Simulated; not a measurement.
Wanted: the native input for a run.

- Task: density of states
- Functional: PBEsol
- Potentials or basis: built-in PAW
- Cutoff: 420 eV (not typed: the program's choice for these potentials)
- k mesh: 9 × 9 × 9
- Occupations: fermi-dirac, width 0.05 eV
- Spin: no spin polarisation
- Hubbard terms: Pt d U = 6 eV, Rh d U = 6 eV
- Hubbard projectors: ortho-atomic (the default)
- Double counting: fll (the default)

The system is PtRh.

```
Rh Pt
1.0
     0.00000    2.58333    2.58333
     2.58333    0.00000    2.58333
     2.58333    2.58333    0.00000
Rh Pt
1 1
Direct
  0.50000 0.50000 0.50000
  0.00000 0.00000 0.00000
```

The cell was built by a generator and needn't be a form met in nature.

These files were run (other wordings do the same):

input.yaml

```yaml
crystal:
  lattice:
    - [0.0, 2.58333, 2.58333]
    - [2.58333, 0.0, 2.58333]
    - [2.58333, 2.58333, 0.0]
  atoms:
    - { symbol: Rh, position: [0.5, 0.5, 0.5] }
    - { symbol: Pt, position: [0.0, 0.0, 0.0] }
hamiltonian:
  xc: pbesol
  pseudopotentials: { kind: paw }
  hubbard:
    sites:
      - { species: Pt, l: d, u_eff: 6.0 }
      - { species: Rh, l: d, u_eff: 6.0 }
kpoints:
  mp_grid: { grid: [9, 9, 9] }
scf:
  occupations: { method: fermi_dirac, width: 0.05 }
  n_extra_bands: 6
output:
  forces: true
  stress: true
  eigenvalues: true
  dos: { projected: false, de: 0.05, nscf_kmesh: { grid: [14, 14, 14] } }
```

Potentials or basis: built-in PAW.

The run is started by

```console
$ dft run input.yaml --threads 2 --pin off --max-ram 5632MiB --backend cpu --events-out ev --progress --plain --runs-dir out
```

Results of the run:

The pressure is -1.2 GPa. The band gap on the k mesh is none (metal or under the smearing width) and the density of states at the Fermi level is 2.17 states/eV per cell.

Caveat: U without spin polarisation on a metal has little footing; the PAW data sets come from PBE, with cores solved anew for the run's functional, which leaves a small shift of forces and pressure; the U is typed as a test and isn't derived for this compound; the density of states is complete only up to the lowest level of the last band computed.

It took 2.6 s on 2 threads of Arm Neoverse V2, with other jobs on the host, peak memory 0.33 GiB.
